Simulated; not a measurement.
**A free-standing layer: Te (triangular monolayer)**

A guessed layer is relaxed in its plane on PAW files, symmetry kept. The start:

```xyz
1
Lattice="2.7600 0.0000 0.0000 -1.3800 2.3902 0.0000 0.0000 0.0000 22.0000" Properties=species:S:1:pos:R:3 pbc="T T T"
Te    0.0000    0.0000   11.0000
```

All numbers are PBE results (scalar-relativistic) from the program, with a Γ-centred 15×15×1 k mesh, Fermi–Dirac smearing of 0.05 eV, no spin polarisation. Methods: LAPW: all electrons, basis error target 1 meV/atom; PAW: frozen-core files, cutoff 420 eV.

The relaxation takes a 15×15×1 mesh and no images along the normal. Single points take 16 Å of vacuum and a dipole correction. Whether the layer is stable against distortions or other structures wasn't tested.

Spin–orbit coupling is left out, which matters for the heavy atoms.

Task: What geometry does it relax to?

Result: a = 3.172 Å, flat, shortest distance 3.172 Å. LAPW, relaxing on from there, ends at a = 3.172 Å. The cell:
```
CELL_PARAMETERS angstrom
3.17170 0.00000 0.00000
-1.58585 2.74678 0.00000
0.00000 0.00000 16.00000
ATOMIC_POSITIONS crystal
Te 0.00000 0.00000 0.50000
```

Task: What are its gap and its levels against the vacuum?

Result: LAPW: no gap, work function 5.42 eV. PAW: no gap, work function 5.41 eV.

Task: How does its energy compare with the elements (Te trigonal Te)?

Result: It lies at +0.484 eV/atom by LAPW and +0.484 eV/atom by PAW. PBE lacks dispersion, which leaves layered or molecular solids underbound, be they references or the compound itself.

Task: Both vectors of the plane are scaled by 1.06, heights and fractions held. What does LAPW give on a 12×12×1 mesh?

Result: The energy rises by 103.3 meV/atom, the mean stress in the plane is -2.7 N/m (positive in compression), and the sheet is: no gap, work function 5.66 eV. Read as harmonic, ΔE/(A·ε²) = C11 + C12 ≈ 53 N/m with the atoms clamped, a rough figure, since a strain of this size isn't harmonic. The energy difference spans two meshes, which adds about a meV/atom of noise.

Task: A field of 0.5 V/Å is applied along the normal, atoms held. What follows?

Result: LAPW finds an induced dipole of 0.0750 e·Å a cell (PAW 0.0750), that is 3.11 Å for 4πα over the area, against 0.00 Å between the outer atoms; the gap is zero (PAW zero).

Time and hardware: 8 timed runs behind this took 3.3 to 13 s of wall time each (median 5.5 s), on 2 threads of Arm Neoverse V2. Launch command: `dft run input.yaml --threads 2 --pin off --max-ram 4096MiB --backend cpu --events-out ev --progress --plain --runs-dir out`. The hosts were shared with other jobs. The program was a development build.
